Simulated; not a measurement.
Method: DFT PBE, scalar-relativistic, plane waves, PAW. All cells share a 420 eV cutoff and Γ-centred k meshes spaced at most about 0.3 Å⁻¹ (about 0.25 or finer for metals, 2π included). No spin polarisation.

Each guess is relaxed in cell and atoms at zero pressure, on a coarse mesh first where it starts far from rest and then on a converged one. The steps can't lower the symmetry of the start, but it can rise. Energies are static (0 K, no zero-point motion).

Two unrelaxed guesses for Al3BN2:

Guess 1.

```yaml
crystal:
  lattice:
    - [3.26951, -3.50897, 0.00000]
    - [3.26951, 3.50897, 0.00000]
    - [0.00000, 0.00000, 3.52874]
  atoms:
    - { symbol: Al, position: [0.00000, 0.00000, 0.50000] }
    - { symbol: Al, position: [0.81618, 0.81618, 0.00000] }
    - { symbol: Al, position: [0.18382, 0.18382, 0.00000] }
    - { symbol: B, position: [0.50000, 0.50000, 0.50000] }
    - { symbol: N, position: [0.15099, 0.84901, 0.00000] }
    - { symbol: N, position: [0.84901, 0.15099, 0.00000] }
```

Guess 2.

```yaml
crystal:
  lattice:
    - [5.65278, 0.00000, 0.00000]
    - [-2.82639, 4.89545, 0.00000]
    - [0.00000, 0.00000, 5.89824]
  atoms:
    - { symbol: Al, position: [0.50000, 0.00000, 0.50000] }
    - { symbol: Al, position: [0.00000, 0.50000, 0.50000] }
    - { symbol: Al, position: [0.50000, 0.50000, 0.50000] }
    - { symbol: B, position: [0.00000, 0.00000, 0.50000] }
    - { symbol: N, position: [0.33333, 0.66667, 0.00000] }
    - { symbol: N, position: [0.66667, 0.33333, 0.00000] }
```

Task: Do they relax into the same structure? If not, which is lower?

Result: No. Guess 2 ends lower, by 0.32 eV/atom. Guess 1: Cmmm at 13.5 Å³/atom → Cmmm at 12.8 Å³/atom; Guess 2: P6/mmm at 27.2 Å³/atom → P6/mmm at 10.3 Å³/atom. Counting B or N atoms around Al (for each partner element, those within 1.25 times its shortest distance or 1.15 times the sum of covalent radii, where it is the nearest in units of that sum or under 1.3; a plus sign parts groups by distance over the sum of covalent radii; the shortest distance is added where it exceeds 1.18 times the sum of covalent radii; a slash parts the counts of unlike sites), the end of guess 1 has Al 4/4 from 2.7 Å and the end of guess 2 has Al 4+2. End of guess 1. Conventional cell: a = 5.305 Å, b = 5.320 Å, c = 5.454 Å. Around Al on a site of symmetry mmm lie 4 B at 2.65–2.66 Å, 4 N at 3.02 Å and 4 Al at 3.04 Å; B is surrounded by 4 Al at 2.65–2.66 Å, 4 Al at 3.02 Å and 4 N at 3.04 Å; around N lie 4 Al at 1.88 Å, 4 N at 2.62–2.70 Å, 2 Al at 3.02 Å and 2 B at 3.04 Å; 1 more site not described. End of guess 2. Conventional cell: a = 5.136 Å, c = 2.711 Å. Around Al lie 4 N at 2.01 Å, 6 Al at 2.57–2.71 Å and 2 B at 2.57 Å; B is surrounded by 6 Al at 2.57 Å and 2 B at 2.71 Å; around N lie 6 Al at 2.01 Å.

Cells without such a test can be saddle points. Shaken at random and relaxed again, the end of guess 2 falls into a cell with space group C2/m (No. 12), 190 meV/atom lower, so it is a saddle point or a shallow minimum. Neither end is the lowest form computed: that has space group P-3m1 (No. 164) and lies 0.47 eV/atom below the better end. Some structure types and database cells were kept out of the candidates from the start, so a known form may be missing.
